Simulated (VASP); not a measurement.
Runs of VASP 6.6.1 on Sb. It takes space group Fd-3m (No. 227, cubic). The conventional cell has a = 6.989 Å, b = 6.989 Å, c = 6.989 Å, α = 90.00°, β = 90.00°, γ = 90.00°. Sb (site symmetry -43m) is surrounded by 4 Sb at 3.03 Å. This isn't the form of Sb at room conditions, which is rhombohedral.

```csv
task,level,cell,gap on the mesh (eV),pressure (GPa)
single point,r2SCAN,"functional r2scan, volume scaled by 1.04",none,(a)
single point,PBE,as given,none,0.0
electric field gradients,PBE,as given,none,0.0
electric field gradients,r2SCAN,as given,none,-0.6
```

Alike in all rows: potentials or basis VASP PAW PBE potentials, release 64 (Sb); no spin polarisation; k mesh 10 × 10 × 10; cutoff (eV) 520; smearing fermi-dirac 0.05 eV.

Fill in the values left out.

(a) -1.8.

Caveats: the PAW data sets were made with another functional, which shifts forces and pressure a little (some runs).

A k mesh can miss the band edges, and the runs leave out spin-orbit coupling on Sb.

A gap of «none» marks a metal or a gap under the smearing width.

Run times: 4 timed runs behind this (inputs of 2 atoms) took 56 s to 4.3 min of wall time each, on one MPI rank of Intel Xeon Platinum 8175M (Skylake/Cascade Lake). Among them: PBE single point, 56 s; r2SCAN single point, 3.5 min. This isn't a like-for-like benchmark. The hosts were shared with other jobs.
